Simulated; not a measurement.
Input

```yaml
crystal:
  lattice:
    - [-1.5306652568, 1.5306652568, 1.5306652568]
    - [1.5306652568, -1.5306652568, 1.5306652568]
    - [1.5306652568, 1.5306652568, -1.5306652568]
  atoms:
    - { symbol: P, position: [0.0, 0.0, 0.0] }
hamiltonian:
  xc: r2scan
  pseudopotentials:
    kind: paw_fr
    paw:
      P: "pseudopotentials/P.paw"
basis:
  ecutwfc: 500
  fft_grid_basis: typed
kpoints:
  mp_grid: { grid: [14, 14, 14], shift: [0, 0, 0] }
magnetization:
  noncollinear: true
  spin_orbit: true
scf:
  occupations: { method: fermi_dirac, width: 0.1 }
output:
  write_density: true
  write_potential: true
  elf: true
  volumetric_format: npy
```

and its output:

```
Engine: dft, x86_64-unknown-linux-gnu
Pseudopotentials: kind: paw_fr
Pseudopotential: P, paw_fr, valence charge 5, recommended cutoff 500 eV (meta_gga) 
Functional definition: r2SCAN
  parameter k0 = 0.174
  parameter k1 = 0.065
  parameter a1 = 4.9479
  exchange = r2scan_x(k0 = k0, k1 = k1, a1 = a1)
  correlation = r2scan_c
non-collinear run that drives no moment, with spin-orbit: no starting moment large enough to seed its density (crystal.atoms[].spin), no starting occupations that ask for one, no magnetisation constraint and no magnetic field, so the semilocal B_xc is pinned to zero
Crystal: 1 atoms, lattice volume = 14.345 Å³
Basis set: ecut = 500 eV, 369 PW (Γ), exchange–correlation on 80×80×80 points (64 copies of the dense FFT grid, shifted against one another)
Bands: 14, of which v1, the nominal top of the filled ones, is band 5 counted from 1 (4 counted from 0)
Symmetry: 48 space group operations + 48 with time reversal
Magnetic group: BNS 229.141 (UNI 1643), of the structure as read, at distance tolerance 2.4e-5 Å
k-points: 104 of 2744
Projection manifold: j_resolved (fully-relativistic pseudo-atomic orbitals)
Non-local potential: P, projectors of the file, l = 0: 2, l = 1: 4, l = 2: 4
PAW form: soft (Blöchl's): semilocal exchange-correlation on the pseudo side does not see the compensation charge
PAW frozen core: P, regenerated for the run's functional (the file was generated under x = pbe(κ = 0.804, μ = 0.2195149727645171), c = pbe(β = 0.06672455060314922))
PAW one-centre angular grid: P, 302 points (default); XC on 160 Gauss nodes
Initial density: superposition of atomic densities (chi_scale 0.1, normalization cell)
Initial wavefunctions: pseudopotential atomic-orbital guess
Functional: x = r2scan, c = r2scan; τ floored in thin density (d = 2e-4 eV/Å³)
iter 1 solved again at ethr=7.46e-4 eV; its pass at ethr=3.10e-3 eV (dr2=3.73e-2 eV) is discarded
SCF iter   1: F=—  HF=-758.003769 eV  |F-HF|=—  |Δ(HF+E_count)|=         —  Δρ=1.92e-2  dr2=3.77e-2  dr2_τ=6.44e-4  dr2_m=0.00e0 (ungated)  ethr=7.46e-4  |M|=0.00e0 ∫|m|=0.00e0 μB  |m|>n=0.0e0 m-floor=0.0e0 τ_xc=0.0e0  β_m=0.30  ⟨swp⟩=1.7  Hψ=6364  notcnv=0
SCF iter   2: F=—  HF=-758.023505 eV  |F-HF|=—  |Δ(HF+E_count)|=   1.97e-2  Δρ=1.33e-2  dr2=1.65e-2  dr2_τ=7.22e-5  dr2_m=0.00e0 (ungated)  ethr=7.46e-4  |M|=0.00e0 ∫|m|=0.00e0 μB  |m|>n=0.0e0 m-floor=0.0e0 τ_xc=0.0e0  β_m=0.58  ⟨swp⟩=3.0  Hψ=1418  notcnv=0
SCF iter   3: F=—  HF=-758.028199 eV  |F-HF|=—  |Δ(HF+E_count)|=   4.69e-3  Δρ=1.59e-3  dr2=1.92e-4  dr2_τ=1.68e-6  dr2_m=0.00e0 (ungated)  ethr=3.30e-4  |M|=0.00e0 ∫|m|=0.00e0 μB  |m|>n=0.0e0 m-floor=0.0e0 τ_xc=0.0e0  β_m=0.63  ⟨swp⟩=2.5  Hψ=1427  notcnv=0
SCF iter   4: F=—  HF=-758.028387 eV  |F-HF|=—  |Δ(HF+E_count)|=   1.88e-4  Δρ=1.97e-4  dr2=2.83e-6  dr2_τ=1.66e-8  dr2_m=0.00e0 (ungated)  ethr=3.85e-6  |M|=0.00e0 ∫|m|=0.00e0 μB  |m|>n=0.0e0 m-floor=0.0e0 τ_xc=0.0e0  β_m=0.82  ⟨swp⟩=2.4  Hψ=984  notcnv=0
SCF iter   5: F=—  HF=-758.028391 eV  |F-HF|=—  |Δ(HF+E_count)|=   4.52e-6  Δρ=8.80e-6  dr2=9.17e-9  dr2_τ=5.50e-10  dr2_m=0.00e0 (ungated)  ethr=2.00e-9  |M|=0.00e0 ∫|m|=0.00e0 μB  |m|>n=0.0e0 m-floor=0.0e0 τ_xc=0.0e0  β_m=0.83  ⟨swp⟩=3.3  Hψ=3829  notcnv=0
SCF iter   6: F=-758.028391 eV  HF=-758.028391 eV  |F-HF|=4.08e-9  |Δ(HF+E_count)|=   5.04e-8  Δρ=3.36e-6  dr2=1.21e-9  dr2_τ=1.10e-11  dr2_m=0.00e0 (ungated)  ethr=1.83e-10  |M|=0.00e0 ∫|m|=0.00e0 μB  |m|>n=0.0e0 m-floor=0.0e0 τ_xc=0.0e0  ⟨swp⟩=1.0  Hψ=2035  notcnv=0
SCF 1 converged in 6 iterations: F = -758.028391 eV  dr2 = 1.21e-9
SCF converged after 6 iterations
Magnetization: |M| = 0.0000 μB,  M = (+0.0000, +0.0000, +0.0000) μB
Absolute magnetization: 0.0000 μB (∫|m|)
  site 0: m = (+0.0000, +0.0000, +0.0000) μB, |m| = 0.0000 μB  (R = 1.09 Å)
Free energy (F): -758.028391 eV
Harris-Foulkes:  -758.028391 eV  (|F-HF|=4.08e-9)
Internal energy: -758.012295 eV  (E = F + TS)
E sigma→0 (E₀):  -758.020343 eV
Entropy (-TS):   -0.016096 eV (-16.096 meV/atom)
Fermi energy:    11.281290 eV
--- Per-component energies (eV) ---
  E_band       = 22.571569
  E_kinetic    = 69.577807
  E_local      = -15.881945  (includes V_loc(G=0)·N_el)
  E_nonlocal   = 32.960042
  E_hartree    = 2.834698
  E_xc         = -58.042311
  E_vxc        = -65.181502  (∫ρ·V_xc dr)
  E_paw        = -575.395701  (= ΣΔE_a)
  E_vpaw       = -7.784539  (= ΣTr[D̂ρ^β])
  E_aug_tail   = 0.000001  (compensation charges beyond the density's cutoff)
  E_vtau       = 3.212431  (kinetic-family band-sum trace: ∫τ·v_τ [+ j·A + Jᵃ·Aᵃ] dr)
  E_ewald      = -213.974248
  E_core_change = -0.090638  (= ΣΔE_core)
  E_smearing   = -0.016096  (= −TS)
  E_closure    = 0.000000  (closes the sum)
  Σ components = -758.028391   (vs F -758.028391, Δ=0.00e0)
--- Band table (eV; the first three rows and the last of 104) ---
  k-point 0: bands = ["-5.9551", "-5.9551", "18.7563", "18.7563", "18.8756", "18.8756", "18.8756", "18.8756", "23.6169", "23.6169", "23.6169", "23.6169", "23.6194", "23.6194"]
  k-point 1: bands = ["-5.7939", "-5.7939", "17.7764", "17.7764", "18.2316", "18.2316", "18.7424", "18.7424", "23.1932", "23.1932", "23.8349", "23.8349", "24.4927", "24.4927"]
  k-point 2: bands = ["-5.3111", "-5.3111", "15.4114", "15.4114", "17.0785", "17.0785", "18.4645", "18.4645", "22.2287", "22.2287", "23.4839", "23.4839", "26.4487", "26.4487"]
  k-point 103: bands = ["7.0143", "7.0143", "8.4232", "8.4232", "8.4861", "8.4861", "8.4861", "8.4861", "14.0578", "14.0578", "14.0578", "14.0578", "35.2310", "35.2310"]
```

Command:

```sh
dft run input.yaml --threads 1 --pin off --max-ram 3584MiB --backend cpu --events-out ev --progress --plain --runs-dir out
```

On 1 thread of Intel(R) Xeon(R) Platinum 8259CL CPU @ 2.50GHz (Skylake/Cascade Lake) (shared host) this took about 11 s of wall time and 10 s of CPU time.
